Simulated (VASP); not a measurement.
Runs of VASP 6.6.1 on CuW3. It takes space group P6/mmm (No. 191, hexagonal). Conventional cell: a = 4.114 Å, b = 4.114 Å, c = 4.342 Å, α = 90.00°, β = 90.00°, γ = 120.00°. Cu (site symmetry 6/mmm) is surrounded by 8 W at 2.17 to 2.38 Å. W (site symmetry 6/mmm) is surrounded by 2 Cu at 2.17 Å. W (site symmetry -6m2) is surrounded by 3 Cu at 2.38 Å and 3 W at 2.38 Å. The cell was built by a generator and needn't be a form met in nature.

```csv
task,cell,k mesh,cutoff (eV),mesh quality,gap on the mesh (eV),pressure (GPa)
single point,"P6/mmm, 15.91 Å³/atom",6 × 6 × 4,520,coarse,none,54.8
single point,"Fm-3m, 15.27 Å³/atom",4 × 4 × 4,520,coarse,none,0.5
single point,"Fm-3m, 17.37 Å³/atom",6 × 6 × 6,520,not flagged,none,(a)
relaxation of cell and atoms,relaxed,4 × 4 × 4,600,coarse,none,0.0
```

Alike in all rows: level PBE; potentials or basis VASP PAW PBE potentials, release 64 (Cu, W_sv); no spin polarisation; smearing gaussian 0.1 eV.

Fill in the values left out.

(a) -24.1.

Caveats: some runs use coarse meshes; the pressure on the cell as given is tens of GPa (some runs); so large a pressure means that the cell lies far from this level's equilibrium, or that cutoff or potentials fall short (some runs).

A k mesh can miss the band edges, and the runs leave out spin-orbit coupling on W.

A gap of «none» marks a metal or a gap under the smearing width.

Wall time of the runs with 4 atoms in the input: PBE single point (3 runs), 20 to 32 s each; PBE cell relaxation, 1.9 min. They ran on one MPI rank of Intel Xeon Platinum 8488C (Sapphire Rapids). Launch command: `mpirun -np 1 vasp_std > vasp.out`. Each time covers all that its run computed. The hosts were shared with other jobs, which can slow a run.
